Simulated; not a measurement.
# Relaxing phosphorus (fcc)

The calculation used an electronic-structure code, DFT, LDA (PW92), plane waves (420 eV) with PAW, scalar-relativistic. (PAW data from PBE, frozen cores regenerated.)

k-point mesh 14×14×14, Fermi-Dirac smearing 0.1 eV, no spin polarisation. Cell and atoms relax.

Starting structure:

```yaml
crystal:
  lattice:
    - [0.0, 1.9670729634, 1.9670729634]
    - [1.9670729634, 0.0, 1.9670729634]
    - [1.9670729634, 1.9670729634, 0.0]
  atoms:
    - { symbol: P, position: [0.0, 0.0, 0.0] }
hamiltonian:
  xc: lda
  pseudopotentials:
    kind: paw
    paw:
      P: "pseudopotentials/P.paw"
basis:
  ecutwfc: 420
  fft_grid_basis: typed
kpoints:
  mp_grid: { grid: [14, 14, 14], shift: [0, 0, 0] }
magnetization:
  spin_polarized: false
scf:
  occupations: { method: fermi_dirac, width: 0.1 }
relax:
  max_steps: 60
  f_tol: 0.01
  cell: {}
```

**Question.** What cell does the relaxation end in?

**Answer.** Fm-3m with a = 3.813 Å; 13.86 Å³ per atom against 15.22 at the start (-8.9 %).

**Question.** How much energy does the relaxation gain?

**Answer.** 36.6 meV per atom.

The run behind this took 2.1 s on 2 threads (processor not recorded). The program was a development build.
